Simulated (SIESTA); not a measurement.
Crystal: Hg2Te.

```xyz
3
Lattice="4.0114 0.0000 0.0000 -2.0057 3.4740 0.0000 0.0000 0.0000 5.5047" Properties=species:S:1:pos:R:3 pbc="T T T"
Hg    0.0000    2.3160    1.3762
Hg    2.0057    1.1580    4.1286
Te    0.0000    0.0000    0.0000
```

The cell was built by a generator and needn't be a form met in nature.

```yaml
Program: SIESTA 5.4.2
Task: relaxation of cell and atoms
Functional: RPBE
Potentials_or_basis: PseudoDojo 0.4 standard (PBE files)
Basis: DZP (energy shift 0.002 Ry)
Grid_cutoff: 800 Ry
Energy_shift: 0.002 Ry
k_mesh: 6 × 6 × 4
Occupations: fermi-dirac, width 0.05 eV
Spin: no spin polarisation
```

At the start: pressure 24.4 GPa; volume 25.57 Å³/atom.

Where does the relaxation end?

Over 18 steps the energy falls by 709.2 meV/atom and the volume is 29.66 Å³/atom (+16.0 %); space group P-3m1 (No. 164, to 0.05 Å).

Step by step:
```
step  energy change (eV)  largest force (eV/Å)  pressure (GPa)  volume (Å³)
   1              0.0000                3.6816           24.36        76.71
   2             -0.6008                3.0097           18.93        78.34
   3             -1.3140                2.0527           11.73        80.99
   4             -1.8119                1.1421            6.05        84.05
   5             -2.0474                0.4236            1.88        87.18
   6             -2.0877                0.1117           -0.76        90.39
   7             -2.0926                0.0138           -0.38        89.71
   8             -2.1095                0.0208           -0.01        88.91
   9             -2.1211                0.0133            0.38        88.09
  10             -2.1242                0.0124            0.78        87.23
  11             -2.1168                0.0324            1.23        86.34
  12             -2.1237                0.0158            0.85        87.09
  13             -2.1226                0.1026           -0.34        89.31
  14             -2.1253                0.0745           -0.03        88.64
  15             -2.1243                0.0919            0.01        89.67
  16             -2.1271                0.0112           -0.01        89.07
  17             -2.1282                0.0383            0.31        88.61
  18             -2.1275                0.0028            0.05        88.97
```

Final structure:
```xyz
3
Lattice="4.3989 -0.0008 0.0002 -2.2002 3.8092 -0.0002 0.0003 -0.0001 5.3104" Properties=species:S:1:pos:R:3 pbc="T T T"
Hg   -0.0004    2.5391    1.7421
Hg    2.1994    1.2691    3.5683
Te    0.0000    0.0000    0.0000
```

Caveat: semicore shells carry a single zeta, which can move pressures by several GPa and volumes by a few percent; the volume moved by over 15 %; the potentials were made for another functional, which shifts forces and pressure; the basis of atomic orbitals isn't converged, which shifts pressures, moduli and gaps.

The RPBE cell relaxation behind this (3 atoms in its input) needed 6.3 min (wall time) on one thread of Arm Neoverse V2. Launch command: `siesta < Hg2Te.fdf > Hg2Te.out 2>&1`. The host was shared with other jobs, which can slow a run.
